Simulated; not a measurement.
**Competing defect configurations in cubic perovskite NaTaO3, charge +1**

Calculated with an electronic-structure code (density functional theory, PAW, plane waves); no spin–orbit coupling unless a column names it. Supercell Na8AgTa8O24, charge +1, a = 7.890 Å, b = 7.890 Å, c = 7.890 Å, α = 90.00°, β = 90.00°, γ = 90.00°, the single k point (¼, ¼, ¼) without its symmetry partners. All starts hold the same atoms, so total energies compare directly. Each was relaxed with PBEsol in a fixed cell; other functionals are single points on PBEsol atoms.

Starts (places in fractions of the cell):
- start 1: Ag started on a Ta site and Ta started in the widest void, 2.79 Å apart on the ideal sites at (0.250, 0.250, 0.250; 0.000, 0.250, 0.000)
- start 2: Ag started on a Na site and Na started in the widest void, 1.97 Å apart on the ideal sites at (0.500, 0.500, 0.500; 0.250, 0.500, 0.500)
- start 3: Ag started at a second open point at (0.500, 0.750, 0.500)
- start 4: an added Ag started as a split pair with a Ta atom at (0.250, 0.250, 0.250)
- start 5: Ag started on an O site and O started in the widest void, 1.97 Å apart on the ideal sites at (0.250, 0.250, 0.500; 0.000, 0.250, 0.500)
- start 6: Ag started midway between two neighbours at (0.375, 0.375, 0.500)
- start 7: Ag started in the widest void at (0.250, 0.500, 0.500)

Question: Which start is likely to end lowest, and by about how much?

Answer: PBEsol: start 2, start 6 (one structure), by 0.21 eV over the next; r²SCAN: start 2, start 6 (one structure), by 0.44 eV over the next; HSE06: start 2, start 6 (one structure), by 0.37 eV over the next.

| start | PBEsol energy above the lowest (eV) | r²SCAN energy above the lowest (eV) | HSE06 energy above the lowest (eV) | moment (μB; PBEsol, HSE06) | nearest atoms at the end (Å) |
| --- | --- | --- | --- | --- | --- |
| start 1 | 3.04 | 3.25 | 3.35 | 0 (no spin) | O 2.02, O 2.02, O 2.50, O 2.59 |
| start 2 | 0.00 | 0.00 | 0.00 | 0 (no spin) | Na 2.35, O 2.37, O 2.37, O 2.38 |
| start 3 | 0.21 | 0.44 | 0.37 | 0 (no spin) | O 2.08, O 2.08, O 2.38, O 2.39 |
| start 4 | 2.96 | 3.19 | 3.29 | 0 (no spin) | O 2.03, O 2.03, O 2.50, O 2.56 |
| start 5 | 0.21 | 0.44 | 0.37 | 0 (no spin) | O 2.08, O 2.08, O 2.38, O 2.39 |
| start 6 | 0.00 | 0.00 | 0.00 | 0 (no spin) | Na 2.35, O 2.37, O 2.37, O 2.38 |
| start 7 | 0.24 | 0.45 | 0.37 | 0 (no spin) | O 2.11, O 2.11, O 2.35, O 2.35 |

The functionals agree on the lowest. By HSE06 the Boltzmann weight of the second against the lowest is about 0.01 at 1000 K, before site counts and vibrations. In start 5 an atom moved over 1.2 Å, so the end is another structure than the start's name says.

Nearest atoms count from the first placed atom, else from the first vacant site. Each end is a point of small forces, not tested as a minimum, and a lower structure may exist that no start reached. The ideal cubic host may itself distort, and open points of one kind can be equal by symmetry.

Timing: 21 timed runs behind this (inputs of 41 atoms) took 14 to 93 s of wall time each (median 60 s), on 7 threads of Arm Neoverse V2. Among them: r2SCAN single point (7 runs), 14 to 16 s each; PBEsol relaxation (5 runs), 32 to 93 s each; HSE06 single point (7 runs), 72 to 91 s each. Launch command: `dft run in.yaml --threads 7 --pin off --max-ram 13300MiB --runs-dir r --events-out ev --progress --plain`. The times give a sense of scale, and aren't a controlled comparison. The machines were shared, and the program was a development build.
